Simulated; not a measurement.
# zincblende-structured YC

The computed numbers are results of PBEsol, scalar-relativistic (no spin polarisation) in a plane-wave PAW code at 420 eV, 10×10×10 k-mesh, Gaussian smearing of 0.05 eV; PAW files: the program's generated set soft_2.

```yaml
crystal:
  lattice:
    - [0.00000, 2.69526, 2.69526]
    - [2.69526, 0.00000, 2.69526]
    - [2.69526, 2.69526, 0.00000]
  atoms:
    - { symbol: Y, position: [0.00000, 0.00000, 0.00000] }
    - { symbol: C, position: [0.25000, 0.25000, 0.25000] }
```

The cell came from substitution into a structure type; whether the compound takes it is for experiment to say.

The cell above was scaled in volume, its shape and atoms being fixed by the lattice's symmetry. Energies are counted from the cell above.

```tsv
V (Å³/atom)	ΔE (meV/atom)	P (GPa)
18.80	9.2	3.9
19.19	?	?
19.58	0.0	0.0
19.97	2.1	-1.7
20.36	8.2	-3.2
```

Question: Fill in the withheld row.

Answer: ΔE (meV/atom): 2.2, P (GPa): 1.9.

Question: What do the points give for the equilibrium volume, the bulk modulus and its pressure derivative (third-order Birch–Murnaghan)?

Answer: V0 = 19.58 Å³/atom, B0 = 89 GPa, B0′ = 3.7.

B0·V0 = 88.7 GPa × 19.58 Å³ = 10.84 eV/atom sets the scale: near the minimum ΔE ≈ ½ B0 V0 x², with x = V/V0 − 1, and a pressure of 0.9 GPa squeezes the volume by about 1 %. At the ends of the curve: x = −4.0 % predicts 8.7 meV/atom and the run gives 9.2; x = +4.0 % predicts 8.7 meV/atom and the run gives 8.2. The curve is steeper than the parabola on the compressed side and flatter on the expanded side: the bulk modulus rises with pressure.

The cell is a metal with an odd number of electrons, and spin polarisation wasn't tried.

Time and hardware: 5 of the runs behind this (PBEsol single point; inputs of 2 atoms) took 1.2 to 5.5 s of wall time each (median 1.3 s), on 4 threads (processor not recorded). The program was a development build.
